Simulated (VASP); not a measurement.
A run of VASP 6.6.1:

INCAR

```
SYSTEM = AlN
ALGO = Fast
DIPOL = 0.5 0.5 0.500
EDIFF = 1E-6
ENCUT = 520
GGA = PE
IDIPOL = 3
ISIF = 2
ISMEAR = 0
IVDW = 12
LASPH = .TRUE.
LCHARG = .FALSE.
LDIPOL = .TRUE.
LREAL = .FALSE.
LWAVE = .FALSE.
NBANDS = 11
NELM = 100
PREC = Accurate
SIGMA = 0.02
```

KPOINTS

```
k-points
0
G
  9 9 1
  0 0 0
```

POSCAR

```
AlN
1.0
    2.9965769208      0.0000000000      0.0000000000
   -1.4982884604      2.5951117378      0.0000000000
    0.0000000000      0.0000000000     28.0000000000
Al N
1 1
Direct
    0.3333333333      0.6666666667      0.5000000000
    0.6666666667      0.3333333333      0.5000000000
```

Potentials or basis: VASP PAW PBE potentials, release 64 (Al, N).

The run is started by

```bash
$ cat potpaw_PBE.64/Al/POTCAR potpaw_PBE.64/N/POTCAR > POTCAR
$ mpirun -np 1 vasp_std > vasp.out
```

Hardware: 1 thread of Intel(R) Xeon(R) Platinum 8488C (Sapphire Rapids), on a shared host.

Question: Estimate the wall time of this run.

Answer: Run time: 57 s on 1 thread of Intel(R) Xeon(R) Platinum 8488C (Sapphire Rapids), on a shared host, peak memory 0.34 GiB. Counts: scf iterations 22, k points 12.
